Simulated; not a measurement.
**An added P started as a split pair with a P atom in zincblende InP, 65 atoms, charge +1**

These are results of DFT, PBEsol, PAW, plane waves, not measurements.

Command:

```sh
dft run in.yaml --threads 8 --pin off --max-ram 118750MiB --runs-dir r --events-out ev --progress --plain --backend cuda --devices 0,
```

The input less its lattice and atoms:

```yaml
crystal:
  symmetry: { detect: false }
kpoints:
  mp_grid: { grid: [1, 1, 1], shift: [0.25, 0.25, 0.25] }
hamiltonian:
  xc: pbesol
total_charge: 1
scf:
  occupations: { method: fermi_dirac, width: 0.01 }
relax:
  f_tol: 0.03
  max_steps: 80
  escape_saddle: false
  adjacent_minimum: "off"
output:
  forces: true
  eigenvalues: true
  populations: true
  charged_corrections: { epsilon: 12.5 }
```

Start:

```xyz
65
Lattice="11.7560 0.0000 0.0000 0.0000 11.7560 0.0000 0.0000 0.0000 11.7560" Properties=species:S:1:pos:R:3 pbc="T T T"
In   11.6950   11.7524   11.7475
In   11.7504   11.7476    5.8650
In    0.0400    5.8714    0.0132
In    0.0014    5.8767    5.8515
In    5.8822   11.7399    0.0027
In    5.9005   11.7541    5.8648
In    5.8639    5.8569    0.0190
In    5.8897    5.8718    5.8766
In    2.9276    2.9630   11.7463
In    2.9409    2.9355    5.8849
In    2.9381    8.8184    0.0318
In    2.9112    8.8310    5.8775
In    8.7943    2.9319   11.7454
In    8.8082    2.9362    5.8852
In    8.8076    8.8072    0.0320
In    8.8104    8.7973    5.9088
In    2.9446    0.0046    2.9652
In    2.9030    0.0030    8.8099
In    2.9264    5.8312    2.9484
In    2.9416    5.8752    8.7989
In    8.7882    0.0069    2.9363
In    8.8116    0.0092    8.8343
In    8.8237    5.8780    2.9547
In    8.8299    5.8975    8.8017
In   11.7301    2.9340    2.9708
In   11.7427    2.9452    8.7949
In   11.7338    8.8300    2.9639
In   11.7382    8.8034    8.8302
In    5.8604    2.9667    2.9341
In    5.9189    2.9085    8.7844
In    5.8836    8.7744    2.9634
In    5.8890    8.7908    8.7757
P     1.4866    1.4198    1.4485
P     1.4570    1.4315    7.3337
P     1.4384    7.3721    1.4636
P     1.4677    7.3570    7.3587
P     7.3966    1.4696    1.4585
P     7.3490    1.4679    7.3533
P     7.3675    7.3718    1.4514
P     6.5265    6.5430    7.3064
P     4.3891    4.3865    1.5105
P     4.3969    4.3935    7.3266
P     4.4132   10.2738    1.4845
P     4.4108   10.2999    7.4079
P    10.3184    4.4030    1.4522
P    10.3123    4.3952    7.3158
P    10.2866   10.3314    1.4763
P    10.3036   10.2955    7.3476
P     4.4514    1.4468    4.3940
P     4.4419    1.4816   10.3006
P     4.3976    7.3579    4.4454
P     4.4096    7.3496   10.3249
P    10.2842    1.4923    4.4078
P    10.2315    1.4861   10.2871
P    10.2712    7.3193    4.4674
P    10.2862    7.3599   10.2759
P     1.4636    4.3895    4.4166
P     1.4260    4.4047   10.3088
P     1.4834   10.2741    4.4306
P     1.4363   10.3121   10.3150
P     7.3561    4.4207    4.4287
P     7.3358    4.3850   10.2709
P     7.3736   10.2981    4.4404
P     7.3457   10.2873   10.2944
P     8.1704    8.1478    7.3314
```

Steps:

| step | energy less the first (eV) | largest force component (eV/Å) |
| --- | --- | --- |
| start | 0.000 | 28.840 |
| 1 | -13.707 | 6.446 |
| 2 | -16.415 | 2.035 |
| 3 | -16.946 | 0.726 |
| 4 | -17.032 | 0.191 |
| 5 | -17.049 | 0.062 |
| 6 | -17.051 | 0.029 |

A structure on the way, about -16.41 eV from the start:

```xyz
65
Lattice="11.7560 0.0000 0.0000 0.0000 11.7560 0.0000 0.0000 0.0000 11.7560" Properties=species:S:1:pos:R:3 pbc="T T T"
In   11.7429   11.7543    0.0036
In    0.0275    0.0336    5.8684
In    0.0435    5.8371    0.0235
In    0.0220    5.8815    5.8720
In    5.8431    0.0132    0.0182
In    5.8850    0.0072    5.8732
In    5.8685    5.8784    0.0008
In    5.7632    5.7598    5.6920
In    2.9273    2.9297   11.7543
In    2.9029    2.8963    5.8662
In    2.9185    8.8476    0.0273
In    2.9126    8.8238    5.8898
In    8.8290    2.9216   11.7531
In    8.8145    2.9271    5.8843
In    8.8122    8.8189    0.0239
In    8.9404    8.9251    5.6878
In    2.9293    0.0096    2.9356
In    2.9294   11.7554    8.8299
In    2.9194    5.8471    2.9242
In    2.9457    5.8522    8.7843
In    8.8092    0.0247    2.9161
In    8.8386    0.0052    8.8060
In    8.8353    5.8727    2.9126
In    8.9060    5.8097    8.9469
In   11.7474    2.9228    2.9374
In   11.7524    2.9415    8.8136
In    0.0196    8.8335    2.9255
In   11.7509    8.8349    8.8075
In    5.8527    2.9273    2.9182
In    5.8642    2.9154    8.7859
In    5.8789    8.8049    2.9174
In    5.7961    8.8804    8.9350
P     1.4594    1.4619    1.4675
P     1.4680    1.4605    7.3665
P     1.4701    7.3470    1.4653
P     1.4652    7.3460    7.3592
P     7.3460    1.4813    1.4546
P     7.3484    1.4628    7.3461
P     7.3528    7.3369    1.4641
P     6.5857    6.6383    7.6577
P     4.4023    4.4034    1.4597
P     4.3515    4.3293    7.3017
P     4.4014   10.2863    1.4888
P     4.4093   10.2861    7.3399
P    10.2938    4.3919    1.4644
P    10.2855    4.4158    7.3257
P    10.2836   10.2953    1.4772
P    10.3392   10.3434    7.3149
P     4.4105    1.4517    4.4000
P     4.4053    1.4768   10.2857
P     4.3708    7.3656    4.3769
P     4.3422    7.3291   10.3302
P    10.2795    1.4740    4.4048
P    10.2850    1.4647   10.2818
P    10.3226    7.3290    4.3748
P    10.3418    7.3623   10.3422
P     1.4561    4.3938    4.3974
P     1.4787    4.3986   10.2762
P     1.4770   10.2913    4.4125
P     1.4545   10.2916   10.2919
P     7.3612    4.3858    4.3678
P     7.3135    4.3579   10.3044
P     7.3398   10.3063    4.3748
P     7.3612   10.3320   10.3247
P     8.1094    8.0730    7.6644
```

End:

```
In P
1.0
    11.75602    0.00000    0.00000
     0.00000   11.75602    0.00000
     0.00000    0.00000   11.75602
In P
32 33
Direct
  0.99965 0.00017 0.99847
  0.00562 0.00587 0.49573
  0.00374 0.49943 0.00111
  0.00093 0.50054 0.49742
  0.49924 0.00392 0.00168
  0.50081 0.00014 0.49769
  0.49943 0.50004 0.99839
  0.49338 0.49288 0.49245
  0.24924 0.24929 0.99889
  0.24703 0.24671 0.49598
  0.24350 0.75046 0.00313
  0.24828 0.74875 0.49734
  0.74986 0.24402 0.00253
  0.74882 0.24802 0.49703
  0.74920 0.74950 0.99748
  0.76140 0.75937 0.48793
  0.25042 0.99950 0.24709
  0.24844 0.00064 0.74947
  0.25076 0.49815 0.24961
  0.24795 0.49666 0.74558
  0.75116 0.99860 0.24926
  0.75255 0.00101 0.74486
  0.75004 0.49979 0.24537
  0.76600 0.47768 0.76884
  0.99921 0.25059 0.24663
  0.00094 0.24833 0.74927
  0.99916 0.75147 0.24891
  0.00080 0.75312 0.74472
  0.49834 0.25073 0.24969
  0.49618 0.24790 0.74538
  0.49974 0.75006 0.24586
  0.47829 0.76559 0.76969
  0.12436 0.12442 0.12329
  0.12618 0.12594 0.62487
  0.12406 0.62442 0.12829
  0.12431 0.62453 0.62282
  0.62463 0.12424 0.12842
  0.62431 0.12452 0.62264
  0.62447 0.62466 0.12159
  0.56820 0.56897 0.68132
  0.37457 0.37445 0.12284
  0.36911 0.36930 0.62002
  0.37434 0.87461 0.12199
  0.37202 0.87613 0.62104
  0.87438 0.37448 0.12141
  0.87656 0.37174 0.62044
  0.87434 0.87432 0.12230
  0.88280 0.88331 0.61888
  0.37444 0.12351 0.37280
  0.37409 0.12453 0.87401
  0.37513 0.62618 0.37208
  0.36479 0.62173 0.87931
  0.87544 0.12561 0.37207
  0.87442 0.12425 0.87348
  0.87576 0.62291 0.37049
  0.87965 0.62613 0.87487
  0.12378 0.37386 0.37253
  0.12459 0.37416 0.87385
  0.12570 0.87547 0.37246
  0.12386 0.87471 0.87376
  0.62651 0.37517 0.37192
  0.62096 0.36575 0.87859
  0.62368 0.87447 0.37156
  0.62584 0.88024 0.87540
  0.69563 0.69327 0.68315
```

The run converged.

Time: 14 s of wall time on one NVIDIA GB300 with 8 processor threads, on a host shared with other runs; peak host memory 2.1 GiB.

How much energy did the relaxation gain, and which atom moved most?

17.05 eV in 6 steps, from a start with small random displacements (neighbours that lie too close to an added atom are first pushed off); atom 40 (P) moved 0.73 Å, the median atom 0.06 Å (drift of the whole cell removed).

The one k point has no symmetry partners, which can distort the end along one axis.
